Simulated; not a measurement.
# MgV (P1) in the unnamed code: convergence with wavefunction cutoff

Aim: find how far wavefunction cutoff must go before the results for MgV settle, at PBE. This setting moves, with any that are tied to it; all else stays.

All numbers are computed with the unnamed code; they aren't measurements. Logs are shortened: lines on timing, memory, paths and dates and some standing lists are left out, and cuts for length are marked.

## Step 1: The cell of the first run

The typed cell holds 2 atoms: a = 2.819 Å, b = 2.819 Å, c = 4.552 Å, α = 90.00°, β = 90.00°, γ = 120.00°.

The cell was built by a generator and needn't be a form met in nature.

The cell isn't the ideal one: atoms moved at random, drawn with an rms of 0.05 Å.

## Step 2: With wavefunction cutoff 400 eV

The input, input.yaml:

```yaml
crystal:
  lattice:
    - [2.81924184, 0.0, 0.0]
    - [-1.40962092, 2.44153506, 0.0]
    - [0.0, 0.0, 4.55167177]
  atoms:
    - { symbol: Mg, position: [0.025417, 0.002457, 0.011423] }
    - { symbol: V, position: [0.000438, -0.021468, 0.461273], spin: 2.0 }
hamiltonian:
  xc: pbe
  pseudopotentials: { kind: paw, source: jth }
magnetization:
  spin_polarized: true
kpoints:
  mp_grid: { grid: [8, 8, 4] }
scf:
  occupations: { method: methfessel_paxton, width: 0.05 }
output:
  forces: true
  stress: true
  eigenvalues: true
basis:
  ecutwfc: "400 eV"
```

Potentials or basis: JTH PAW.

Run with:

```
> dft run input.yaml --threads 2 --pin off --max-ram 5632MiB --backend cpu --events-out ev --progress --plain --runs-dir out
```

Log:

```text
Warning: basis.ecutwfc = 400 eV is below the records' recommended 1410 eV, and the density's cutoff is lower with it unless basis.ecutrho_ratio is high enough to keep the records' density cutoff: compare with a run at a higher cutoff
Warning: the checks of this Mg dataset prove no rule for summing its radial tables, as where they were carried onto another mesh than they were made on, and Gregory's rule is taken, under which a leading mesh point left out moves its sums only by what lay on the interval it spanned. That does not make them correct, and they differ from Quantum ESPRESSO's on this file; a re-export a fraction of a mesh step off can move them. hamiltonian.pseudopotentials.radial_quadrature: simpson_from_first_knot sums it by `pw.x`'s rule; on a PAW file no value gives `pw.x`'s numbers. What more to know: hamiltonian.pseudopotentials.radial_quadrature, in the input reference
Warning: the checks of this V dataset prove no rule for summing its radial tables, as where they were carried onto another mesh than they were made on, and Gregory's rule is taken, under which a leading mesh point left out moves its sums only by what lay on the interval it spanned. That does not make them correct, and they differ from Quantum ESPRESSO's on this file; a re-export a fraction of a mesh step off can move them. hamiltonian.pseudopotentials.radial_quadrature: simpson_from_first_knot sums it by `pw.x`'s rule; on a PAW file no value gives `pw.x`'s numbers. What more to know: hamiltonian.pseudopotentials.radial_quadrature, in the input reference
Warning: RAYON_NUM_THREADS=2 ignored (pool sized by the plan → 2); use --threads N
Engine: dft, aarch64-unknown-linux-gnu
Pseudopotentials: kind: paw
Pseudopotential: Mg, paw, valence charge 10, recommended cutoff 900 eV (normal), Mg.paw
Pseudopotential: V, paw, valence charge 13, recommended cutoff 1410 eV (normal), V.paw
Functional definition: PBE
  parameter kappa = 0.804
  parameter beta = 0.06672455060314922
  exchange = pbe_x(kappa = kappa, mu = beta*pi^2/3)
  correlation = pbe_c(beta = beta)
Crystal: 2 atoms, lattice volume = 31.330 Å³
Basis set: ecut = 400 eV, 573 PW (Γ), exchange–correlation on 40×40×60 points (8 copies of the dense FFT grid, shifted against one another)
Bands: 17, of which v1, the nominal top of the filled ones, is band 12 counted from 1 (11 counted from 0)
Symmetry: 1 space group operations
Space group: P1 (ITA 1), of the structure as read, at distance tolerance 3.2e-5 Å
Magnetic group: BNS 1.1 (UNI 1), of the structure as read, at distance tolerance 3.2e-5 Å
k-points: 132 of 256 (time reversal used)
Non-local potential: Mg, projectors of the file, l = 0: 2, l = 1: 2
Non-local potential: V, projectors of the file, l = 0: 2, l = 1: 2, l = 2: 2
PAW form: soft (Blöchl's): semilocal exchange-correlation on the pseudo side does not see the compensation charge
PAW one-centre angular grid: Mg, 110 points (default); XC on 64 Gauss nodes
PAW one-centre angular grid: V, 590 points (default); XC on 64 Gauss nodes
Initial density: superposition of atomic densities (chi_scale 0.1, normalization cell)
Starting moments: Σ|m| = 2 μB on 1 of 2 sites
Initial wavefunctions: pseudopotential atomic-orbital guess
Functional: x = pbe(κ = 0.804, μ = 0.2195149727645171), c = pbe(β = 0.06672455060314922)
SCF iter   1: F=—  HF=-4832.898238 eV  |F-HF|=—  |Δ(HF+E_count)|=         —  Δρ=5.40e-2 (↑5.40e-2 ↓4.12e-2)  dr2=1.17e0  dr2_m=5.41e-1  M=1.249 μB ∫|m|=1.272 μB  β_m=0.30  ethr=3.10e-3  ⟨swp⟩=6.3  Hψ=26840  notcnv=0
Mixer restart at iter 1: flushing history
preconditioner: auto → none  [metal: Δε(μ)=0.009 eV  Ē_g=5.724 eV  σ=0.050 eV  W_gap=0.10  n_scr=8 (ndim 8)  ℏωp=17.6 eV  f_vac=0.000  D(μ)=1.93/eV (n_scr^D=22)  sad-step TF]
SCF iter   2: F=—  HF=-4832.770616 eV  |F-HF|=—  |Δ(HF+E_count)|=   1.28e-1  Δρ=3.48e-2 (↑3.48e-2 ↓3.12e-2)  dr2=9.08e-1  dr2_m=2.39e-1  M=1.298 μB ∫|m|=1.326 μB  β_m=0.65  ethr=3.10e-3  ⟨swp⟩=2.0  Hψ=7434  notcnv=0  defer=28
SCF iter   3: F=—  HF=-4832.837312 eV  |F-HF|=—  |Δ(HF+E_count)|=   6.67e-2  Δρ=4.19e-2 (↑4.19e-2 ↓1.27e-2)  dr2=1.51e0  dr2_m=8.36e-2  M=1.037 μB ∫|m|=1.067 μB  β_m=0.46  ethr=3.10e-3  ⟨swp⟩=3.5  Hψ=8355  notcnv=0  defer=286
SCF iter   4: F=—  HF=-4832.627853 eV  |F-HF|=—  |Δ(HF+E_count)|=   2.09e-1  Δρ=4.17e-3 (↑3.49e-3 ↓4.17e-3)  dr2=3.34e-3  dr2_m=3.59e-3  M=1.175 μB ∫|m|=1.211 μB  β_m=0.54  ethr=3.10e-3  ⟨swp⟩=2.1  Hψ=8079  notcnv=0  defer=276
SCF iter   5: F=—  HF=-4832.625110 eV  |F-HF|=—  |Δ(HF+E_count)|=   2.74e-3  Δρ=3.14e-3 (↑3.14e-3 ↓1.90e-3)  dr2=2.14e-3  dr2_m=1.52e-3  M=1.141 μB ∫|m|=1.174 μB  β_m=0.69  ethr=1.45e-5  ⟨swp⟩=2.1  Hψ=8332  notcnv=0  defer=273
SCF iter   6: F=—  HF=-4832.626008 eV  |F-HF|=—  |Δ(HF+E_count)|=   8.97e-4  Δρ=1.14e-3 (↑1.14e-3 ↓7.77e-4)  dr2=8.01e-4  dr2_m=2.16e-4  M=1.116 μB ∫|m|=1.148 μB  β_m=0.63  ethr=9.31e-6  ⟨swp⟩=2.1  Hψ=6545  notcnv=0  defer=273
SCF iter   7: F=—  HF=-4832.626053 eV  |F-HF|=—  |Δ(HF+E_count)|=   4.57e-5  Δρ=6.74e-4 (↑6.74e-4 ↓4.71e-4)  dr2=5.42e-5  dr2_m=9.07e-5  M=1.110 μB ∫|m|=1.141 μB  β_m=0.81  ethr=3.48e-6  ⟨swp⟩=2.0  Hψ=5287  notcnv=0  defer=273
SCF iter   8: F=—  HF=-4832.624792 eV  |F-HF|=—  |Δ(HF+E_count)|=         —  Δρ=5.67e-4 (↑5.67e-4 ↓1.62e-4)  dr2=8.34e-5  dr2_m=2.76e-5  M=1.101 μB ∫|m|=1.130 μB  β_m=0.81  ethr=2.36e-7  ⟨swp⟩=2.0  Hψ=6720  notcnv=0  defer=273
Mixer restart at iter 8: flushing history
iteration 8: the input's own smearing fills from here on; a Gaussian of 0.05 eV has filled iterations ahead of it
SCF iter   9: F=—  HF=-4832.624946 eV  |F-HF|=—  |Δ(HF+E_count)|=   1.54e-4  S|Δr|=    0.00e0  Δρ=8.16e-4 (↑8.16e-4 ↓6.42e-4)  dr2=1.02e-3  dr2_m=3.20e-6  M=1.101 μB ∫|m|=1.130 μB  β_m=0.35  ethr=2.36e-7  ⟨swp⟩=2.0  Hψ=7167  notcnv=0  defer=273  recentre
SCF iter  10: F=—  HF=-4832.624793 eV  |F-HF|=—  |Δ(HF+E_count)|=   1.53e-4  S|Δr|=    0.00e0  Δρ=4.73e-4 (↑4.73e-4 ↓1.10e-4)  dr2=6.45e-5  dr2_m=2.11e-5  M=1.100 μB ∫|m|=1.128 μB  β_m=0.30  ethr=2.36e-7  ⟨swp⟩=2.0  Hψ=7038  notcnv=0  defer=273
SCF iter  11: F=—  HF=-4832.624791 eV  |F-HF|=—  |Δ(HF+E_count)|=   2.11e-6  S|Δr|=    0.00e0  Δρ=1.99e-4 (↑1.99e-4 ↓1.46e-4)  dr2=1.30e-6  dr2_m=8.28e-6  M=1.098 μB ∫|m|=1.127 μB  β_m=0.21  ethr=2.36e-7  ⟨swp⟩=1.9  Hψ=4704  notcnv=0  defer=273
SCF iter  12: F=—  HF=-4832.624797 eV  |F-HF|=—  |Δ(HF+E_count)|=   5.90e-6  S|Δr|=    0.00e0  Δρ=1.25e-4 (↑1.25e-4 ↓1.22e-4)  dr2=1.28e-7  dr2_m=4.32e-6  M=1.096 μB ∫|m|=1.124 μB  β_m=0.26  ethr=5.64e-9  ⟨swp⟩=2.0  Hψ=6307  notcnv=0  defer=273
SCF iter  13: F=—  HF=-4832.624802 eV  |F-HF|=—  |Δ(HF+E_count)|=   5.46e-6  S|Δr|=    0.00e0  Δρ=6.96e-5 (↑6.46e-5 ↓6.96e-5)  dr2=1.60e-7  dr2_m=1.21e-6  M=1.092 μB ∫|m|=1.120 μB  β_m=0.46  ethr=4.35e-10  ⟨swp⟩=9.9  Hψ=22823  notcnv=0
SCF iter  14: F=—  HF=-4832.624804 eV  |F-HF|=—  |Δ(HF+E_count)|=   1.54e-6  S|Δr|=    0.00e0  Δρ=2.40e-5 (↑1.64e-5 ↓2.40e-5)  dr2=3.30e-8  dr2_m=1.04e-7  M=1.088 μB ∫|m|=1.115 μB  β_m=0.60  ethr=4.35e-10  ⟨swp⟩=3.8  Hψ=18879  notcnv=0
SCF iter  15: F=—  HF=-4832.624804 eV  |F-HF|=—  |Δ(HF+E_count)|=   2.76e-7  S|Δr|=    0.00e0  Δρ=6.87e-6 (↑6.47e-6 ↓6.87e-6)  dr2=2.93e-9  dr2_m=1.25e-8  M=1.089 μB ∫|m|=1.116 μB  β_m=0.80  ethr=1.43e-10  ⟨swp⟩=4.9  Hψ=16140  notcnv=0
SCF iter  16: F=-4832.624804 eV  HF=-4832.624804 eV  |F-HF|=8.48e-10  |Δ(HF+E_count)|=   3.03e-8  S|Δr|=    0.00e0  Δρ=2.28e-6 (↑1.58e-6 ↓2.28e-6)  dr2=7.45e-10  dr2_m=8.62e-10  M=1.089 μB ∫|m|=1.116 μB  ethr=1.27e-11  ⟨swp⟩=4.1  Hψ=12758  notcnv=0
SCF 1 converged in 16 iterations: F = -4832.624804 eV  dr2 = 7.45e-10
this state was not tested for a lower state beside it, because cold or Methfessel-Paxton smearing, or corrected tetrahedra, fill the levels in a way that the test cannot read (fill_not_monotonic; see scf.lower_state_search)
SCF converged after 16 iterations
Magnetization: 1.0885 μB (12.0443 up, 10.9557 down)
Absolute magnetization: 1.1156 μB (∫|ρ↑−ρ↓|, with the PAW one-centre terms)
Spin contamination: 0.0092 ħ² per cell (⟨S²⟩ above its minimum at these occupations)
Per-site moments (μB) at R_I (Å): [(0.02599291602827007, 0.8451016525317836), (0.6990265196844877, 0.8451016525317836)]
Free energy (F): -4832.624804 eV
Harris-Foulkes:  -4832.624804 eV  (|F-HF|=8.48e-10)
Internal energy: -4832.624326 eV  (E = F + TS)
E sigma→0 (E₀):  -4832.624684 eV
Entropy (-TS):   -0.000478 eV (-0.239 meV/atom)
Fermi energy:    12.177600 eV
--- Per-component energies (eV) ---
  E_band       = -492.948357
  E_kinetic    = 365.275423
  E_local      = -2420.899992  (includes V_loc(G=0)·N_el)
  E_nonlocal   = -106.019829
  E_hartree    = 832.881946
  E_xc         = -136.717285
  E_vxc        = -172.948144  (∫ρ·V_xc dr)
  E_paw        = -1212.221608  (= ΣΔE_a)
  E_vpaw       = 175.885906  (= ΣTr[D̂ρ^β])
  E_aug_tail   = -0.005248  (compensation charges beyond the density's cutoff)
  E_ewald      = -2154.917735
  E_smearing   = -0.000478  (= −TS)
  E_closure    = 0.000000  (closes the sum)
  Σ components = -4832.624804   (vs F -4832.624804, Δ=0.00e0)
--- Forces (eV/Å), atoms counted from 1 ---
  atom   1  Mg     0.15289147     0.24336709    -5.06352216
  atom   2  V     -0.15289091    -0.24336621     5.06354589
  max |Σ_I F_I| component: 2.37e-5 eV/Å
--- Stress (GPa, compression-positive) ---
       -9.893601       0.060963      -0.934549
        0.060963      -9.834797      -1.487600
       -0.934593      -1.487671      76.490357
  P = ⅓ Tr σ = 18.9207 GPa (189.207 kbar)
--- Band table (eV; the first three rows and the last of 264) ---
  k-point 0 ↑: bands = ["-63.4613", "-52.1006", "-30.4126", "-30.1020", "-30.1019", "-26.1253", "-25.6270", "-25.6259", "4.7154", "9.5809", "11.6432", "12.4310", "12.4316", "13.5366", "13.5367", "15.1045", "27.4077"]
  k-point 1 ↑: bands = ["-63.4610", "-52.1013", "-30.3900", "-30.1014", "-30.1013", "-26.1552", "-25.6274", "-25.6263", "5.2029", "8.7016", "10.8099", "12.4374", "12.4380", "13.5421", "13.5430", "17.5522", "27.3088"]
  k-point 2 ↑: bands = ["-63.4612", "-52.1020", "-30.3684", "-30.1017", "-30.1016", "-26.1854", "-25.6277", "-25.6266", "6.2372", "7.1471", "10.6256", "12.4437", "12.4443", "13.5478", "13.5495", "20.6593", "23.9887"]
  k-point 131 ↓: bands = ["-63.4312", "-51.2123", "-30.2949", "-30.1870", "-30.1147", "-25.2949", "-25.1579", "-24.9814", "9.4490", "10.5745", "12.9304", "13.1926", "13.3874", "13.5228", "15.4076", "15.4782", "18.9201"]
```

Wall time 11 s (2 threads of Arm Neoverse V1, shared host); peak memory 0.37 GiB.

What came out:

- Free energy: -4832.6248 eV
- Pressure: 18.9 GPa
- Largest force: 5.072 eV/Å
- Band gap on the k mesh: none (metal or under the smearing width)
- Net moment: 1.09 μB per cell
- Absolute moment: 1.12 μB per cell
- Site moments: Mg +0.03; V +0.70 μB

## Step 3: With wavefunction cutoff 500 eV

input.yaml: that of step 2 with these lines changed.

```diff
@@ -22,2 +22,2 @@
 basis:
-  ecutwfc: "400 eV"
+  ecutwfc: "500 eV"
```

Potentials or basis: JTH PAW.

Run with:

```
> dft run input.yaml --threads 2 --pin off --max-ram 5632MiB --backend cpu --events-out ev --progress --plain --runs-dir out
```

Wall time 16 s (2 threads of Arm Neoverse V1, shared host); peak memory 0.43 GiB.

Results:

- Free energy: -4832.6665 eV
- Pressure: 18.9 GPa
- Largest force: 5.072 eV/Å
- Band gap on the k mesh: none (metal or under the smearing width)
- Net moment: 1.09 μB per cell
- Absolute moment: 1.12 μB per cell
- Site moments: Mg +0.03; V +0.70 μB

## Step 4: With wavefunction cutoff 600 eV

input.yaml: that of step 3 with these lines changed.

```diff
@@ -22,2 +22,2 @@
 basis:
-  ecutwfc: "500 eV"
+  ecutwfc: "600 eV"
```

Run with:

```
> dft run input.yaml --threads 2 --pin off --max-ram 5632MiB --backend cpu --events-out ev --progress --plain --runs-dir out
```

It took 18 s on 2 threads of Arm Neoverse V1, shared host; peak memory 0.49 GiB.

Results:

```
Free energy            : -4832.6764 eV
Pressure               : 18.9 GPa
Largest force          : 5.072 eV/Å
Band gap on the k mesh : none (metal or under the smearing width)
Net moment             : 1.09 μB per cell
Absolute moment        : 1.12 μB per cell
Site moments           : Mg +0.03; V +0.70 μB
```

## Step 5: With wavefunction cutoff 700 eV

input.yaml: that of step 4 with these lines changed.

```diff
@@ -22,2 +22,2 @@
 basis:
-  ecutwfc: "600 eV"
+  ecutwfc: "700 eV"
```

Run with:

```
> dft run input.yaml --threads 2 --pin off --max-ram 5632MiB --backend cpu --events-out ev --progress --plain --runs-dir out
```

Run time: 23 s. Hardware: 2 threads of Arm Neoverse V1, shared host; peak memory 0.54 GiB.

What came out:

* Free energy: -4832.6780 eV
* Pressure: 18.9 GPa
* Largest force: 5.072 eV/Å
* Band gap on the k mesh: none (metal or under the smearing width)
* Net moment: 1.09 μB per cell
* Absolute moment: 1.12 μB per cell
* Site moments: Mg +0.03; V +0.70 μB

## Step 6: With wavefunction cutoff 850 eV

input.yaml: that of step 5 with these lines changed.

```diff
@@ -22,2 +22,2 @@
 basis:
-  ecutwfc: "700 eV"
+  ecutwfc: "850 eV"
```

Potentials or basis: JTH PAW.

Run with:

```
> dft run input.yaml --threads 2 --pin off --max-ram 5632MiB --backend cpu --events-out ev --progress --plain --runs-dir out
```

Run time: 32 s. Hardware: 2 threads of Arm Neoverse V1, shared host; peak memory 0.63 GiB.

Results (log left out):

```yaml
Free_energy: -4832.6832 eV
Pressure: 18.9 GPa
Largest_force: 5.072 eV/Å
Band_gap_on_the_k_mesh: none (metal or under the smearing width)
Net_moment: 1.09 μB per cell
Absolute_moment: 1.12 μB per cell
Site_moments: Mg +0.03; V +0.70 μB
```

## Step 7: With wavefunction cutoff 1000 eV

input.yaml: that of step 6 with these lines changed.

```diff
@@ -22,2 +22,2 @@
 basis:
-  ecutwfc: "850 eV"
+  ecutwfc: "1000 eV"
```

Run with:

```
> dft run input.yaml --threads 2 --pin off --max-ram 5632MiB --backend cpu --events-out ev --progress --plain --runs-dir out
```

Run time: 45 s. Hardware: 2 threads of Arm Neoverse V1, shared host; peak memory 0.73 GiB.

The run converged. Its results:

- Free energy: -4832.6846 eV
- Pressure: 18.9 GPa
- Largest force: 5.072 eV/Å
- Band gap on the k mesh: none (metal or under the smearing width)
- Net moment: 1.09 μB per cell
- Absolute moment: 1.12 μB per cell
- Site moments: Mg +0.03; V +0.70 μB

## Step 8: With wavefunction cutoff 1200 eV

input.yaml: that of step 7 with these lines changed.

```diff
@@ -22,2 +22,2 @@
 basis:
-  ecutwfc: "1000 eV"
+  ecutwfc: "1200 eV"
```

Run with:

```
> dft run input.yaml --threads 2 --pin off --max-ram 5632MiB --backend cpu --events-out ev --progress --plain --runs-dir out
```

Run time: 56 s. Hardware: 2 threads of Arm Neoverse V1, shared host; peak memory 0.86 GiB.

Results (log left out):

```yaml
Free_energy: -4832.6859 eV
Pressure: 18.9 GPa
Largest_force: 5.072 eV/Å
Band_gap_on_the_k_mesh: none (metal or under the smearing width)
Net_moment: 1.09 μB per cell
Absolute_moment: 1.12 μB per cell
Site_moments: Mg +0.03; V +0.70 μB
```

## Step 9: With wavefunction cutoff 1400 eV

input.yaml: that of step 8 with these lines changed.

```diff
@@ -22,2 +22,2 @@
 basis:
-  ecutwfc: "1200 eV"
+  ecutwfc: "1400 eV"
```

Potentials or basis: JTH PAW.

Run with:

```
> dft run input.yaml --threads 2 --pin off --max-ram 5632MiB --backend cpu --events-out ev --progress --plain --runs-dir out
```

Wall time 61 s (2 threads of Arm Neoverse V1, shared host); peak memory 1 GiB.

Results (log left out):

```yaml
Free_energy: -4832.6867 eV
Pressure: 18.9 GPa
Largest_force: 5.072 eV/Å
Band_gap_on_the_k_mesh: none (metal or under the smearing width)
Net_moment: 1.09 μB per cell
Absolute_moment: 1.12 μB per cell
Site_moments: Mg +0.03; V +0.70 μB
```

## Step 10: With wavefunction cutoff 1700 eV

input.yaml: that of step 9 with these lines changed.

```diff
@@ -22,2 +22,2 @@
 basis:
-  ecutwfc: "1400 eV"
+  ecutwfc: "1700 eV"
```

Run with:

```
> dft run input.yaml --threads 2 --pin off --max-ram 5632MiB --backend cpu --events-out ev --progress --plain --runs-dir out
```

It took 84 s on 2 threads of Arm Neoverse V1, shared host; peak memory 1.3 GiB.

It converged, with:

* Free energy: -4832.6872 eV
* Pressure: 18.9 GPa
* Largest force: 5.072 eV/Å
* Band gap on the k mesh: none (metal or under the smearing width)
* Net moment: 1.09 μB per cell
* Absolute moment: 1.12 μB per cell
* Site moments: Mg +0.03; V +0.70 μB

## Step 11: Summary

| wavefunction cutoff | energy less the tightest run, at zero smearing (meV/atom) | SCF cycles | CPU time (s) | peak memory (GiB) |
| --- | --- | --- | --- | --- |
| 400 eV | 31.21 | 16 | 21 | 0.37 |
| 500 eV | 10.34 | 16 | 31 | 0.43 |
| 600 eV | 5.43 | 16 | 36 | 0.49 |
| 700 eV | 4.60 | 16 | 45 | 0.54 |
| 850 eV | 2.01 | 17 | 63 | 0.63 |
| 1000 eV | 1.31 | 17 | 87 | 0.73 |
| 1200 eV | 0.64 | 17 | 110 | 0.86 |
| 1400 eV | 0.28 | 16 | 120 | 1 |
| 1700 eV | 0.00 | 16 | 160 | 1.3 |

Against the tightest run, the energy stays within 1 meV/atom from 1200 eV on. The tightest run that finished is the yardstick and may itself not be fully converged.
